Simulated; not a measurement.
# ZrN: levels of theory, part 2 of 4

Aim: for ZrN, compare levels of theory.

DFT PBE, scalar-relativistic, plane waves, PAW, and further levels as typed in the inputs. The steps go on from the part before.

## (3) Relaxing cell and atoms: LDA

Input file input.yaml:

```yaml
crystal:
  lattice:
    - [0.0, 2.29, 2.29]
    - [2.29, 0.0, 2.29]
    - [2.29, 2.29, 0.0]
  atoms:
    - { symbol: Zr, position: [0.0, 0.0, 0.0] }
    - { symbol: "N", position: [0.5, 0.5, 0.5] }
scf:
  occupations: { method: gaussian, width: 0.1 }
output:
  forces: true
  stress: true
  eigenvalues: true
hamiltonian:
  xc: lda
kpoints:
  mp_grid: { grid: [16, 16, 16] }
relax:
  f_tol: 0.005
  max_steps: 60
  cell: { stress_tol: 0.02 }
```

Run with:

```
> dft run input.yaml --threads 2 --pin off --max-ram 14336MiB --backend cpu --events-out ev --progress --plain --runs-dir out
```

Standard output:

```text
Warning: RAYON_NUM_THREADS=2 ignored (pool sized by the plan → 2); use --threads N
Engine: dft, x86_64-unknown-linux-gnu
Pseudopotentials: kind: paw
Pseudopotential: Zr, paw, valence charge 12, recommended cutoff 420 eV (normal), Zr.paw
Pseudopotential: N, paw, valence charge 5, recommended cutoff 420 eV (normal), N.paw
Functional definition: SPW92
  exchange = slater_x
  correlation = pw_c
Crystal: 2 atoms, lattice volume = 24.018 Å³
Basis set: ecut = 420 eV, 459 PW (Γ)
Bands: 13, of which v1, the nominal top of the filled ones, is band 9 counted from 1 (8 counted from 0)
Symmetry: 48 space group operations
Space group: Fm-3m (ITA 225), of the structure as read, at distance tolerance 2.9e-5 Å
k-points: 145 of 4096
Non-local potential: Zr, projectors of the file, l = 0: 3, l = 1: 2, l = 2: 2, l = 3: 2
Non-local potential: N, projectors of the file, l = 0: 2, l = 1: 2, l = 2: 1
PAW form: soft (Blöchl's): semilocal exchange-correlation on the pseudo side does not see the compensation charge
PAW frozen core: Zr, regenerated for the run's functional, and the local potential with it (the file was generated under x = pbe(κ = 0.804, μ = 0.2195149727645171), c = pbe(β = 0.06672455060314922))
PAW frozen core: N, regenerated for the run's functional, and the local potential with it (the file was generated under x = pbe(κ = 0.804, μ = 0.2195149727645171), c = pbe(β = 0.06672455060314922))
PAW one-centre angular grid: Zr, 590 points (default); XC on 64 Gauss nodes
PAW one-centre angular grid: N, 110 points (default); XC on 64 Gauss nodes
Initial density: superposition of atomic densities (neutral atoms: chi_scale 0, normalization atom), corrected by the library's trained network
Initial wavefunctions: pseudopotential atomic-orbital guess
Functional: x = slater, c = lda
SCF iter   1: F=—  HF=-4455.321744 eV  |F-HF|=—  |Δ(HF+E_count)|=         —  Δρ=8.64e-3  dr2=1.71e-2  ethr=1.77e-3  ⟨swp⟩=5.0  Hψ=9162  notcnv=0
preconditioner: auto → none  [metal: Δε(μ)=0.012 eV  Ē_g=18.770 eV  σ=0.100 eV  W_gap=0.07  n_scr=8 (ndim 8)  ℏωp=29.3 eV  f_vac=0.000  D(μ)=0.76/eV (n_scr^D=8)  sad-step TF]
SCF iter   2: F=—  HF=-4455.319395 eV  |F-HF|=—  |Δ(HF+E_count)|=   2.35e-3  Δρ=5.35e-3  dr2=7.33e-3  ethr=1.00e-4  ⟨swp⟩=1.0  Hψ=3045  notcnv=0
SCF iter   3: F=—  HF=-4455.317862 eV  |F-HF|=—  |Δ(HF+E_count)|=   1.53e-3  Δρ=7.62e-4  dr2=6.56e-5  ethr=4.31e-5  ⟨swp⟩=2.1  Hψ=2208  notcnv=0
SCF iter   4: F=—  HF=-4455.317835 eV  |F-HF|=—  |Δ(HF+E_count)|=   2.71e-5  Δρ=1.29e-4  dr2=2.44e-6  ethr=3.86e-7  ⟨swp⟩=2.1  Hψ=3039  notcnv=0
SCF iter   5: F=—  HF=-4455.317834 eV  |F-HF|=—  |Δ(HF+E_count)|=   6.66e-7  Δρ=4.86e-5  dr2=5.06e-7  ethr=1.43e-8  ⟨swp⟩=1.1  Hψ=1855  notcnv=0
SCF iter   6: F=-4455.317834 eV  HF=-4455.317834 eV  |F-HF|=2.86e-8  |Δ(HF+E_count)|=   1.76e-7  Δρ=1.31e-5  dr2=3.47e-8  ethr=5.88e-10  ⟨swp⟩=3.8  Hψ=7562  notcnv=0
SCF 1 converged in 6 iterations: F = -4455.317834 eV  dr2 = 3.47e-8
relax step   1: F+E_penalty+E_count = -4455.31783398 eV  Δ(F+E_penalty+E_count) = +0.000e0 eV  max|allowed force component| = 3.813e-29 eV/Å  Δτ_max = 0.0000 Å  P = -9.589 GPa  Ω = 24.018 Å³  (6 SCF iters, dr2 threshold 1.00e-7 eV, accepted)
Crystal: 2 atoms, lattice volume = 22.596 Å³
Initial density: handed on by an earlier stage of this run
Initial wavefunctions: those handed on with the density
iter 1 solved again at ethr=1.38e-4 eV; its pass at ethr=3.10e-3 eV (dr2=2.35e-2 eV) is discarded
SCF iter   1: F=—  HF=-4455.341271 eV  |F-HF|=—  |Δ(HF+E_count)|=         —  Δρ=1.01e-2  dr2=2.42e-2  ethr=1.38e-4  ⟨swp⟩=1.0  Hψ=12016  notcnv=0
preconditioner: auto → none  [metal: Δε(μ)=0.008 eV  Ē_g=19.216 eV  σ=0.100 eV  W_gap=0.05  n_scr=8 (ndim 8)  ℏωp=30.3 eV  f_vac=0.000  D(μ)=0.71/eV (n_scr^D=0)]
SCF iter   2: F=—  HF=-4455.335746 eV  |F-HF|=—  |Δ(HF+E_count)|=   5.53e-3  Δρ=2.45e-3  dr2=1.77e-3  ethr=1.38e-4  ⟨swp⟩=2.2  Hψ=2240  notcnv=0
SCF iter   3: F=—  HF=-4455.335326 eV  |F-HF|=—  |Δ(HF+E_count)|=   4.20e-4  Δρ=4.43e-4  dr2=3.83e-5  ethr=1.04e-5  ⟨swp⟩=2.0  Hψ=2225  notcnv=0
SCF iter   4: F=—  HF=-4455.335316 eV  |F-HF|=—  |Δ(HF+E_count)|=   9.76e-6  Δρ=5.31e-5  dr2=2.75e-7  ethr=2.25e-7  ⟨swp⟩=2.1  Hψ=2286  notcnv=0
iter 5 did not close the SCF: its close was put off for the readings that it lacked (scf_convergence_deferred on its scf_iter line)
SCF iter   5: F=-4455.335316 eV  HF=-4455.335316 eV  |F-HF|=3.05e-10  |Δ(HF+E_count)|=   1.85e-8  Δρ=3.92e-6  dr2=1.06e-9  ethr=1.62e-9  ⟨swp⟩=2.2  Hψ=2768  notcnv=0
SCF iter   6: F=-4455.335316 eV  HF=-4455.335316 eV  |F-HF|=1.91e-11  |Δ(HF+E_count)|=  5.97e-10  Δρ=4.04e-7  dr2=2.56e-11  ethr=6.22e-12  ⟨swp⟩=1.2  Hψ=5523  notcnv=0
the search or the solves at the SCF's close seem to have found levels that the self-consistency loop had missed (the run counts 1). By its estimate they hold under 1e-12 electrons; where the run keeps them, the occupations were computed again with them
SCF 2 converged in 6 iterations: F = -4455.335316 eV  dr2 = 2.56e-11
relax step   2: F+E_penalty+E_count = -4455.33531593 eV  Δ(F+E_penalty+E_count) = -1.748e-2 eV  max|allowed force component| = 2.399e-30 eV/Å  Δτ_max = 0.0000 Å  P = +7.560 GPa  Ω = 22.596 Å³  energy of the carried Pulay correction = +4.464e-3 eV  (6 SCF iters, dr2 threshold 2.00e-7 eV, accepted)
Crystal: 2 atoms, lattice volume = 23.201 Å³
iter 1 solved again at ethr=3.17e-5 eV; its pass at ethr=3.10e-3 eV (dr2=5.39e-3 eV) is discarded
SCF iter   1: F=—  HF=-4455.347851 eV  |F-HF|=—  |Δ(HF+E_count)|=         —  Δρ=4.66e-3  dr2=5.37e-3  ethr=3.17e-5  ⟨swp⟩=1.0  Hψ=11920  notcnv=0
preconditioner: auto → none  [metal: Δε(μ)=0.023 eV  Ē_g=18.997 eV  σ=0.100 eV  W_gap=0.13  n_scr=8 (ndim 8)  ℏωp=29.9 eV  f_vac=0.000  D(μ)=0.75/eV (n_scr^D=8)]
SCF iter   2: F=—  HF=-4455.346652 eV  |F-HF|=—  |Δ(HF+E_count)|=   1.20e-3  Δρ=1.14e-3  dr2=4.04e-4  ethr=3.16e-5  ⟨swp⟩=2.1  Hψ=2213  notcnv=0
SCF iter   3: F=—  HF=-4455.346557 eV  |F-HF|=—  |Δ(HF+E_count)|=   9.52e-5  Δρ=2.05e-4  dr2=9.00e-6  ethr=2.38e-6  ⟨swp⟩=2.0  Hψ=2202  notcnv=0
SCF iter   4: F=—  HF=-4455.346555 eV  |F-HF|=—  |Δ(HF+E_count)|=   1.56e-6  Δρ=2.56e-5  dr2=7.01e-8  ethr=5.30e-8  ⟨swp⟩=2.1  Hψ=2274  notcnv=0
iter 5 did not close the SCF: its close was put off for the readings that it lacked (scf_convergence_deferred on its scf_iter line)
SCF iter   5: F=-4455.346555 eV  HF=-4455.346555 eV  |F-HF|=1.09e-10  |Δ(HF+E_count)|=  5.54e-10  Δρ=1.93e-6  dr2=2.74e-10  ethr=4.13e-10  ⟨swp⟩=2.3  Hψ=3026  notcnv=0
SCF iter   6: F=-4455.346555 eV  HF=-4455.346555 eV  |F-HF|=4.55e-12  |Δ(HF+E_count)|=  1.30e-10  Δρ=1.85e-7  dr2=5.07e-12  ethr=1.61e-12  ⟨swp⟩=1.0  Hψ=5174  notcnv=0
SCF 3 converged in 6 iterations: F = -4455.346555 eV  dr2 = 5.07e-12
relax step   3: F+E_penalty+E_count = -4455.34655550 eV  Δ(F+E_penalty+E_count) = -1.124e-2 eV  max|allowed force component| = 3.616e-30 eV/Å  Δτ_max = 0.0000 Å  P = -0.411 GPa  Ω = 23.201 Å³  energy of the carried Pulay correction = +2.530e-3 eV  (6 SCF iters, dr2 threshold 2.00e-7 eV, accepted)
Crystal: 2 atoms, lattice volume = 23.169 Å³
iter 1 solved again at ethr=8.67e-8 eV; its pass at ethr=3.10e-3 eV (dr2=1.47e-5 eV) is discarded
SCF iter   1: F=—  HF=-4455.346703 eV  |F-HF|=—  |Δ(HF+E_count)|=         —  Δρ=2.35e-4  dr2=1.36e-5  ethr=8.67e-8  ⟨swp⟩=1.0  Hψ=10030  notcnv=0
preconditioner: auto → none  [metal: Δε(μ)=0.018 eV  Ē_g=19.019 eV  σ=0.100 eV  W_gap=0.10  n_scr=8 (ndim 8)  ℏωp=29.9 eV  f_vac=0.000  D(μ)=0.74/eV (n_scr^D=8)]
SCF iter   2: F=—  HF=-4455.346700 eV  |F-HF|=—  |Δ(HF+E_count)|=   3.04e-6  Δρ=5.72e-5  dr2=1.01e-6  ethr=8.01e-8  ⟨swp⟩=2.1  Hψ=2217  notcnv=0
iter 3 did not close the SCF: its close was put off for the readings that it lacked (scf_convergence_deferred on its scf_iter line)
SCF iter   3: F=-4455.346699 eV  HF=-4455.346699 eV  |F-HF|=1.46e-8  |Δ(HF+E_count)|=   2.42e-7  Δρ=1.03e-5  dr2=2.26e-8  ethr=5.95e-9  ⟨swp⟩=2.0  Hψ=2205  notcnv=0
iter 4 did not close the SCF: its close was put off for the readings that it lacked (scf_convergence_deferred on its scf_iter line)
SCF iter   4: F=-4455.346699 eV  HF=-4455.346699 eV  |F-HF|=2.18e-11  |Δ(HF+E_count)|=   5.34e-9  Δρ=1.35e-6  dr2=1.97e-10  ethr=1.33e-10  ⟨swp⟩=2.1  Hψ=2341  notcnv=0
iter 5 did not close the SCF: its close was put off for the readings that it lacked (scf_convergence_deferred on its scf_iter line)
SCF iter   5: F=-4455.346699 eV  HF=-4455.346699 eV  |F-HF|=9.09e-13  |Δ(HF+E_count)|=  7.28e-12  Δρ=1.02e-7  dr2=6.94e-13  ethr=1.16e-12  ⟨swp⟩=2.4  Hψ=3019  notcnv=0
SCF iter   6: F=-4455.346699 eV  HF=-4455.346699 eV  |F-HF|=0.00e0  |Δ(HF+E_count)|=    0.00e0  Δρ=1.16e-8  dr2=1.47e-14  ethr=1.00e-12  ⟨swp⟩=1.0  Hψ=4350  notcnv=0
SCF 4 converged in 6 iterations: F = -4455.346699 eV  dr2 = 1.47e-14
relax step   4: F+E_penalty+E_count = -4455.34669926 eV  Δ(F+E_penalty+E_count) = -1.438e-4 eV  max|allowed force component| = 6.311e-30 eV/Å  Δτ_max = 0.0000 Å  P = -0.016 GPa  Ω = 23.169 Å³  energy of the carried Pulay correction = +2.631e-3 eV  (6 SCF iters, dr2 threshold 2.00e-7 eV, accepted)
Initial wavefunctions: pseudopotential atomic-orbital guess (no wavefunctions were taken with the density)
iter 1 solved again at ethr=4.07e-8 eV; its pass at ethr=3.10e-3 eV (dr2=6.92e-6 eV) is discarded
SCF iter   1: F=—  HF=-4455.344493 eV  |F-HF|=—  |Δ(HF+E_count)|=         —  Δρ=1.92e-4  dr2=1.42e-6  ethr=4.07e-8  ⟨swp⟩=3.3  Hψ=15021  notcnv=0
preconditioner: auto → none  [metal: Δε(μ)=0.019 eV  Ē_g=19.018 eV  σ=0.100 eV  W_gap=0.11  n_scr=8 (ndim 8)  ℏωp=29.9 eV  f_vac=0.000  D(μ)=0.74/eV (n_scr^D=8)]
SCF iter   2: F=—  HF=-4455.344492 eV  |F-HF|=—  |Δ(HF+E_count)|=   3.44e-7  Δρ=8.85e-5  dr2=2.06e-7  ethr=8.34e-9  ⟨swp⟩=2.2  Hψ=2378  notcnv=0
SCF iter   3: F=—  HF=-4455.344493 eV  |F-HF|=—  |Δ(HF+E_count)|=   1.35e-7  Δρ=1.26e-5  dr2=4.27e-9  ethr=1.21e-9  ⟨swp⟩=2.0  Hψ=2517  notcnv=0
SCF iter   4: F=—  HF=-4455.344493 eV  |F-HF|=—  |Δ(HF+E_count)|=   3.89e-9  Δρ=8.26e-7  dr2=4.40e-11  ethr=2.51e-11  ⟨swp⟩=2.3  Hψ=3027  notcnv=0
iter 5 did not close the SCF: its close was put off for the readings that it lacked (scf_convergence_deferred on its scf_iter line)
SCF iter   5: F=-4455.344493 eV  HF=-4455.344493 eV  |F-HF|=1.82e-12  |Δ(HF+E_count)|=  6.37e-12  Δρ=1.41e-7  dr2=1.72e-12  ethr=1.00e-12  ⟨swp⟩=1.0  Hψ=1908  notcnv=0
SCF iter   6: F=-4455.344493 eV  HF=-4455.344493 eV  |F-HF|=0.00e0  |Δ(HF+E_count)|=  9.09e-13  Δρ=7.17e-9  dr2=6.65e-15  ethr=1.00e-12  ⟨swp⟩=3.0  Hψ=6837  notcnv=0
SCF 5 converged in 6 iterations: F = -4455.344493 eV  dr2 = 6.65e-15
relax step   5: F+E_penalty+E_count = -4455.34449256 eV  Δ(F+E_penalty+E_count) = +2.207e-3 eV  max|allowed force component| = 5.752e-30 eV/Å  Δτ_max = 0.0000 Å  P = -0.161 GPa  Ω = 23.169 Å³  stress off target by 1.61e-1 GPa  SCF on the basis re-selected at this cell (its energy is not comparable with the rows above)  (6 SCF iters)
basis re-selected at this cell: Δ(F+E_penalty+E_count) = +2.207e-3 eV, ΔP = -0.145 GPa vs the last step (what re-selecting the basis moved, of the pressure what is left beyond the Pulay correction that the steps carried, after the strain that the cell walked since its last selection, with what the two solves' SCF thresholds leave and, on support functions, any second-order correction that the steps lacked; it is no measure of the basis error at this ecutwfc). This SCF's stress stands 1.61e-1 GPa from its target on what of the cell is left free (relax.cell.stress_tol is 2.00e-2 GPa) and its largest allowed force component is 5.75e-30 eV/Å (relax.f_tol is 5.00e-3 eV/Å): not within both, so this SCF does not close the relaxation
Crystal: 2 atoms, lattice volume = 23.156 Å³
iter 1 solved again at ethr=1.45e-8 eV; its pass at ethr=3.10e-3 eV (dr2=2.47e-6 eV) is discarded
SCF iter   1: F=—  HF=-4455.344541 eV  |F-HF|=—  |Δ(HF+E_count)|=         —  Δρ=9.62e-5  dr2=2.28e-6  ethr=1.45e-8  ⟨swp⟩=1.0  Hψ=10025  notcnv=0
preconditioner: auto → none  [metal: Δε(μ)=0.019 eV  Ē_g=19.022 eV  σ=0.100 eV  W_gap=0.10  n_scr=8 (ndim 8)  ℏωp=29.9 eV  f_vac=0.000  D(μ)=0.74/eV (n_scr^D=8)]
SCF iter   2: F=—  HF=-4455.344540 eV  |F-HF|=—  |Δ(HF+E_count)|=   5.10e-7  Δρ=2.35e-5  dr2=1.70e-7  ethr=1.34e-8  ⟨swp⟩=2.1  Hψ=2215  notcnv=0
iter 3 did not close the SCF: its close was put off for the readings that it lacked (scf_convergence_deferred on its scf_iter line)
SCF iter   3: F=-4455.344540 eV  HF=-4455.344540 eV  |F-HF|=2.43e-9  |Δ(HF+E_count)|=   4.07e-8  Δρ=4.24e-6  dr2=3.79e-9  ethr=1.00e-9  ⟨swp⟩=2.0  Hψ=2211  notcnv=0
iter 4 did not close the SCF: its close was put off for the readings that it lacked (scf_convergence_deferred on its scf_iter line)
SCF iter   4: F=-4455.344540 eV  HF=-4455.344540 eV  |F-HF|=3.64e-12  |Δ(HF+E_count)|=  8.94e-10  Δρ=5.49e-7  dr2=3.28e-11  ethr=2.23e-11  ⟨swp⟩=2.1  Hψ=2424  notcnv=0
iter 5 did not close the SCF: its close was put off for the readings that it lacked (scf_convergence_deferred on its scf_iter line)
SCF iter   5: F=-4455.344540 eV  HF=-4455.344540 eV  |F-HF|=9.09e-13  |Δ(HF+E_count)|=  9.09e-13  Δρ=3.97e-8  dr2=1.11e-13  ethr=1.00e-12  ⟨swp⟩=1.0  Hψ=1885  notcnv=0
SCF iter   6: F=-4455.344540 eV  HF=-4455.344540 eV  |F-HF|=0.00e0  |Δ(HF+E_count)|=  9.09e-13  Δρ=7.66e-9  dr2=2.14e-15  ethr=1.00e-12  ⟨swp⟩=1.0  Hψ=4350  notcnv=0
SCF 6 converged in 6 iterations: F = -4455.344540 eV  dr2 = 2.14e-15
relax step   6: F+E_penalty+E_count = -4455.34453999 eV  Δ(F+E_penalty+E_count) = -4.742e-5 eV  max|allowed force component| = 5.128e-30 eV/Å  Δτ_max = 0.0000 Å  P = -0.000 GPa  Ω = 23.156 Å³  energy of the carried Pulay correction = +4.084e-5 eV  (6 SCF iters, dr2 threshold 6.51e-8 eV, accepted)
iter 1 solved again at ethr=3.30e-8 eV; its pass at ethr=3.10e-3 eV (dr2=5.60e-6 eV) is discarded
SCF iter   1: F=—  HF=-4455.344489 eV  |F-HF|=—  |Δ(HF+E_count)|=         —  Δρ=4.21e-6  dr2=7.94e-10  ethr=3.30e-8  ⟨swp⟩=3.5  Hψ=15287  notcnv=0
preconditioner: auto → none  [metal: Δε(μ)=0.019 eV  Ē_g=19.022 eV  σ=0.100 eV  W_gap=0.11  n_scr=8 (ndim 8)  ℏωp=29.9 eV  f_vac=0.000  D(μ)=0.74/eV (n_scr^D=8)]
SCF iter   2: F=—  HF=-4455.344489 eV  |F-HF|=—  |Δ(HF+E_count)|=   5.20e-7  Δρ=1.92e-6  dr2=9.90e-11  ethr=4.67e-12  ⟨swp⟩=2.6  Hψ=3214  notcnv=0
SCF iter   3: F=—  HF=-4455.344489 eV  |F-HF|=—  |Δ(HF+E_count)|=  6.18e-11  Δρ=3.86e-7  dr2=3.82e-12  ethr=1.00e-12  ⟨swp⟩=1.0  Hψ=1885  notcnv=0
iter 4 did not close the SCF: its close was put off for the readings that it lacked (scf_convergence_deferred on its scf_iter line)
SCF iter   4: F=-4455.344489 eV  HF=-4455.344489 eV  |F-HF|=0.00e0  |Δ(HF+E_count)|=  1.82e-12  Δρ=1.76e-8  dr2=3.65e-14  ethr=1.00e-12  ⟨swp⟩=1.0  Hψ=1885  notcnv=0
iter 5 did not close the SCF: its close was put off for the readings that it lacked (scf_convergence_deferred on its scf_iter line)
SCF iter   5: F=-4455.344489 eV  HF=-4455.344489 eV  |F-HF|=0.00e0  |Δ(HF+E_count)|=    0.00e0  Δρ=2.53e-9  dr2=1.19e-15  ethr=1.00e-12  ⟨swp⟩=1.0  Hψ=1885  notcnv=0
iter 6 did not close the SCF: its close was put off for the readings that it lacked (scf_convergence_deferred on its scf_iter line)
SCF iter   6: F=-4455.344489 eV  HF=-4455.344489 eV  |F-HF|=9.09e-13  |Δ(HF+E_count)|=  9.09e-13  Δρ=4.16e-10  dr2=1.76e-17  ethr=1.00e-12  ⟨swp⟩=1.0  Hψ=1885  notcnv=0
iter 7 did not close the SCF: its close was put off for the readings that it lacked (scf_convergence_deferred on its scf_iter line)
SCF iter   7: F=-4455.344489 eV  HF=-4455.344489 eV  |F-HF|=9.09e-13  |Δ(HF+E_count)|=    0.00e0  Δρ=8.12e-11  dr2=8.08e-19  ethr=1.00e-12  ⟨swp⟩=1.0  Hψ=1885  notcnv=0
SCF iter   8: F=-4455.344489 eV  HF=-4455.344489 eV  |F-HF|=9.09e-13  |Δ(HF+E_count)|=  9.09e-13  Δρ=9.96e-12  dr2=2.25e-20  ethr=1.00e-12  ⟨swp⟩=1.6  Hψ=4525  notcnv=0
SCF 7 converged in 8 iterations: F = -4455.344489 eV  dr2 = 2.25e-20
relax step   7: F+E_penalty+E_count = -4455.34448913 eV  Δ(F+E_penalty+E_count) = +5.085e-5 eV  max|allowed force component| = 5.341e-30 eV/Å  Δτ_max = 0.0000 Å  P = -0.002 GPa  Ω = 23.156 Å³  stress off target by 1.76e-3 GPa  SCF on the basis re-selected at this cell (its energy is not comparable with the rows above)  (8 SCF iters)
basis re-selected at this cell: Δ(F+E_penalty+E_count) = +5.085e-5 eV, ΔP = -0.002 GPa vs the last step (what re-selecting the basis moved, of the pressure what is left beyond the Pulay correction that the steps carried, after the strain that the cell walked since its last selection, with what the two solves' SCF thresholds leave and, on support functions, any second-order correction that the steps lacked; it is no measure of the basis error at this ecutwfc). This SCF's stress stands 1.76e-3 GPa from its target on what of the cell is left free (relax.cell.stress_tol is 2.00e-2 GPa) and its largest allowed force component is 5.34e-30 eV/Å (relax.f_tol is 5.00e-3 eV/Å): within both
SCF converged after 8 iterations
Free energy (F): -4455.344489 eV
Harris-Foulkes:  -4455.344489 eV  (|F-HF|=9.09e-13)
Internal energy: -4455.340786 eV  (E = F + TS)
E sigma→0 (E₀):  -4455.342638 eV
Entropy (-TS):   -0.003703 eV (-1.851 meV/atom)
Fermi energy:    18.094788 eV
--- Per-component energies (eV) ---
  E_band       = -17.263840
  E_kinetic    = 470.043276
  E_local      = -604.912488  (includes V_loc(G=0)·N_el)
  E_nonlocal   = 128.771680
  E_hartree    = 181.210420
  E_xc         = -223.194442
  E_vxc        = -270.859748  (∫ρ·V_xc dr)
  E_paw        = -2966.633918  (= ΣΔE_a)
  E_vpaw       = -102.727513  (= ΣTr[D̂ρ^β])
  E_aug_tail   = 0.000113  (compensation charges beyond the density's cutoff)
  E_ewald      = -1441.075873
  E_core_change = 0.450445  (= ΣΔE_core)
  E_smearing   = -0.003703  (= −TS)
  E_closure    = 0.000000  (closes the sum)
  Σ components = -4455.344489   (vs F -4455.344489, Δ=0.00e0)
--- Forces (eV/Å), atoms counted from 1 ---
  atom   1  Zr    -0.00000000     0.00000000     0.00000000
  atom   2  N      0.00000000    -0.00000000    -0.00000000
  max |Σ_I F_I| component: 1.04e-29 eV/Å
--- Stress (GPa, compression-positive) ---
       -0.001760      -0.000000      -0.000000
       -0.000000      -0.001760      -0.000000
       -0.000000      -0.000000      -0.001760
  P = ⅓ Tr σ = -0.0018 GPa (-0.018 kbar)
--- Band table (eV; the first three rows and the last of 145) ---
  k-point 0: bands = ["-31.2093", "-8.8315", "-8.8315", "-8.8315", "1.8807", "15.4207", "15.4207", "15.4207", "17.6614", "17.6614", "17.6614", "19.7583", "19.7583"]
  k-point 1: bands = ["-31.2029", "-8.8903", "-8.8356", "-8.8356", "1.9712", "15.0660", "15.1687", "15.1687", "17.7905", "17.7905", "17.7965", "20.0729", "20.0729"]
  k-point 2: bands = ["-31.1845", "-9.0537", "-8.8473", "-8.8473", "2.2275", "14.2589", "14.6011", "14.6011", "18.0547", "18.1220", "18.1220", "20.8728", "20.8728"]
  k-point 144: bands = ["-30.9811", "-9.5866", "-9.5866", "-9.3243", "3.0900", "12.5215", "13.3479", "13.3479", "19.1720", "19.1720", "22.9479", "23.1495", "24.3663"]
--- Relaxed structure (5 steps of the walk, 5 accepted, 2 SCFs on fresh bases) ---
  F+E_penalty+E_count = -4455.34448913 eV   max|allowed force component| = 5.341e-30 eV/Å   (the final SCF, on the basis selected at the relaxed cell)
  cell:  # Å, volume = 23.1562 Å³
    - [-2.36258070431526e-33, 2.2622781280274076, 2.2622781280274076]
    - [2.2622781280274076, -3.73236001409602e-33, 2.2622781280274076]
    - [2.2622781280274076, 2.2622781280274076, -1.86578193110794e-33]
  atoms:
    - { symbol: Zr, position: [1.962374033582544e-34, -1.121356590618495e-33, -3.3640697718556315e-34] }
    - { symbol: N, position: [0.5, 0.5, 0.5] }
```

Run time: 9.9 s. Hardware: 2 threads of Intel Xeon Platinum 8375C at 2.90GHz (Ice Lake), shared host; peak memory 0.41 GiB.

Relaxation path:

```csv
step,energy from step 1 (eV/cell),largest force component (eV/Å),pressure (GPa),volume (Å³)
1,0.0000,0.0000,-9.59,24.02
2,-0.0175,0.0000,7.56,22.60
3,-0.0287,0.0000,-0.41,23.20
4,-0.0289,0.0000,-0.02,23.17
5,-0.0267,0.0000,-0.16,23.17
6,-0.0267,0.0000,0.00,23.16
7,-0.0267,0.0000,0.00,23.16
```

Step 1 is the start. Steps 5, 7 each repeat the geometry before them on a plane-wave basis chosen anew, so the energy can jump there without any move.

Lengths and angles in the start's conventional setting:

|  | before | after | change |
| --- | --- | --- | --- |
| a (Å) | 4.580 | 4.525 | -1.2 % |
| b (Å) | 4.580 | 4.525 | -1.2 % |
| c (Å) | 4.580 | 4.525 | -1.2 % |
| volume (Å³/atom) | 12.01 | 11.58 | -3.6 % |
| shortest distance (Å) | 2.290 | 2.262 | -1.2 % |
| space group (0.01 Å) | Fm-3m | Fm-3m | same |

The run keeps the 48 symmetry operations of the start, so it could not have lowered the symmetry.

[end of part 2 of 4]
